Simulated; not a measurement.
# Structures of Cs2I: which is lowest?

Plane-wave DFT with scalar-relativistic PAW potentials, cutoff 420 eV, Γ-centred meshes chosen by cell and gap, Gaussian smearing with energies taken to zero width. Every cell was relaxed (cell and atoms) in a run of its own, within the symmetry of its start. Functional: PBE.

Relaxed structures (starts from databases or built by putting these elements on another compound's sites):
A. P6/mmm, 6 atoms in the computed cell, a = 7.102 Å, c = 4.728 Å; sites (symmetry × multiplicity) Cs -6m2 × 2, I 6/mmm × 1; start: built
B. P6_3/mmc, 6 atoms in the computed cell, a = 5.394 Å, c = 19.230 Å; sites (symmetry × multiplicity) Cs 3m. × 4, I -6m2 × 2; start: built
C. Fm-3m, 3 atoms in the computed cell, a = 9.533 Å; sites (symmetry × multiplicity) Cs -43m × 8, I m-3m × 4; start: built

Task: Rank them by energy. Could pressure change the order?

Result:
```csv
structure,group,E − E(lowest) (meV/atom),V (Å³/atom),gap on mesh (eV)
B,P6_3/mmc,0.0,80.74,0.00
C,Fm-3m,101,72.18,0.00
A,P6/mmm,357,68.83,0.00
```

B is lowest, 101 meV/atom under C. C is denser by 8.56 Å³/atom, so pressure favours it: ΔE/ΔV, with ΔE in eV and 1 eV/Å³ = 160.2 GPa, gives about 1.9 GPa for equal enthalpy if both cells were rigid, a rough figure since the two compress differently. Other structures may lie lower than all of these, and vibrations aren't counted.

Spin-orbit coupling is left out, which matters for the bands of heavy elements. Spin polarisation was left out, and a magnetic state may lie lower.

Time and hardware: 3 timed runs behind this (PBE cell relaxation; inputs of 3 to 6 atoms) took 29 s to 1.7 min of wall time each, on one thread of Intel Xeon 6975P-C (Granite Rapids). Launch command: `dft run input.yaml --threads 1 --pin off --max-ram 2560MiB --backend cpu --events-out ev --progress --plain --runs-dir out`. The hosts were shared, so the times are rough. The program was a development build.
